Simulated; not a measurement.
An input:

```yaml
crystal:
  lattice:
    - [2.8819538679, 0.0, 0.0]
    - [-1.440976934, 2.4958452622, 0.0]
    - [0.0, 0.0, 9.5785072844]
  atoms:
    - { symbol: Al, position: [0.0, 0.0, 1.0] }
    - { symbol: Al, position: [0.0, 0.0, 0.5] }
    - { symbol: Al, position: [0.3333333333, 0.6666666667, 0.25] }
    - { symbol: Al, position: [0.6666666667, 0.3333333333, 0.75] }
hamiltonian:
  xc: pbe
  pseudopotentials:
    kind: paw
    paw:
      Al: "pseudopotentials/Al.paw"
basis:
  ecutwfc: 420
  fft_grid_basis: typed
kpoints:
  mp_grid: { grid: [17, 17, 5], shift: [0, 0, 0] }
magnetization:
  spin_polarized: false
scf:
  occupations: { method: fermi_dirac, width: 0.1 }
output:
  stress: true
```

and its output:

```
Engine: dft, x86_64-unknown-linux-gnu
Pseudopotentials: kind: paw
Pseudopotential: Al, paw, valence charge 3, recommended cutoff 420 eV (normal) 
Functional definition: PBE
  parameter kappa = 0.804
  parameter beta = 0.06672455060314922
  exchange = pbe_x(kappa = kappa, mu = beta*pi^2/3)
  correlation = pbe_c(beta = beta)
Crystal: 4 atoms, lattice volume = 68.897 Å³
Basis set: ecut = 420 eV, 1365 PW (Γ)
Bands: 10, of which v1, the nominal top of the filled ones, is band 6 counted from 1 (5 counted from 0)
Symmetry: 24 space group operations
Space group: P63/mmc (ITA 194), of the structure as read, at distance tolerance 4.1e-5 Å
k-points: 99 of 1445
Non-local potential: Al, projectors of the file, l = 0: 2, l = 1: 2, l = 2: 1
PAW form: soft (Blöchl's): semilocal exchange-correlation on the pseudo side does not see the compensation charge
PAW one-centre angular grid: Al, 110 points (default); XC on 64 Gauss nodes
Initial density: superposition of atomic densities (neutral atoms: chi_scale 0, normalization atom), corrected by the library's trained network
Initial wavefunctions: pseudopotential atomic-orbital guess
Functional: x = pbe(κ = 0.804, μ = 0.2195149727645171), c = pbe(β = 0.06672455060314922)
SCF iter   1: F=—  HF=-2149.960162 eV  |F-HF|=—  |Δ(HF+E_count)|=         —  Δρ=9.94e-4  dr2=6.48e-4  ethr=1.77e-3  ⟨swp⟩=7.1  Hψ=18842  notcnv=0  defer=26
automatic band count: the SCF goes on with 14 bands, as 10 were too few: the levels above may hold too much charge
SCF iter   2: F=—  HF=-2149.960175 eV  |F-HF|=—  |Δ(HF+E_count)|=   1.34e-5  Δρ=6.27e-4  dr2=2.75e-4  ethr=5.40e-6  ⟨swp⟩=1.5  Hψ=2272  notcnv=0  defer=29
SCF iter   3: F=—  HF=-2149.960174 eV  |F-HF|=—  |Δ(HF+E_count)|=   8.15e-7  Δρ=9.15e-5  dr2=1.93e-5  ethr=2.29e-6  ⟨swp⟩=1.9  Hψ=1616  notcnv=0  defer=29
SCF iter   4: F=—  HF=-2149.960169 eV  |F-HF|=—  |Δ(HF+E_count)|=   5.13e-6  Δρ=2.48e-5  dr2=4.19e-7  ethr=1.61e-7  ⟨swp⟩=2.0  Hψ=1609  notcnv=0  defer=29
iter 5 did not close the SCF: its close was put off for the readings that it lacked (scf_convergence_deferred on its scf_iter line)
SCF iter   5: F=-2149.960169 eV  HF=-2149.960169 eV  |F-HF|=5.29e-9  |Δ(HF+E_count)|=   6.68e-8  Δρ=3.60e-6  dr2=8.08e-9  ethr=3.49e-9  ⟨swp⟩=2.1  Hψ=1871  notcnv=0  defer=29
SCF iter   6: F=-2149.960169 eV  HF=-2149.960169 eV  |F-HF|=1.05e-9  |Δ(HF+E_count)|=   8.11e-9  Δρ=1.32e-6  dr2=1.97e-9  ethr=6.74e-11  ⟨swp⟩=2.0  Hψ=3711  notcnv=0
SCF 1 converged in 6 iterations: F = -2149.960169 eV  dr2 = 1.97e-9
SCF converged after 6 iterations
Free energy (F): -2149.960169 eV
Harris-Foulkes:  -2149.960169 eV  (|F-HF|=1.05e-9)
Internal energy: -2149.906393 eV  (E = F + TS)
E sigma→0 (E₀):  -2149.933281 eV
Entropy (-TS):   -0.053776 eV (-13.444 meV/atom)
Fermi energy:    7.499965 eV
--- Per-component energies (eV) ---
  E_band       = 38.449325
  E_kinetic    = 88.469396
  E_local      = 36.849026  (includes V_loc(G=0)·N_el)
  E_nonlocal   = 41.131142
  E_hartree    = 0.379370
  E_xc         = -157.812214
  E_vxc        = -114.356450  (∫ρ·V_xc dr)
  E_paw        = -1869.061512  (= ΣΔE_a)
  E_vpaw       = -14.402519  (= ΣTr[D̂ρ^β])
  E_aug_tail   = -0.000009  (compensation charges beyond the density's cutoff)
  E_ewald      = -289.861592
  E_smearing   = -0.053776  (= −TS)
  E_closure    = 0.000000  (closes the sum)
  Σ components = -2149.960169   (vs F -2149.960169, Δ=0.00e0)
--- Stress (GPa, compression-positive) ---
       -2.435547      -0.000000      -0.000000
       -0.000000      -2.435547       0.000000
       -0.000000       0.000000      -3.234406
  P = ⅓ Tr σ = -2.7018 GPa (-27.018 kbar)
```

The PBE equation of state behind this (4 atoms in its input) took 7.4 s of wall time on one thread (processor not recorded). The program was a development build.
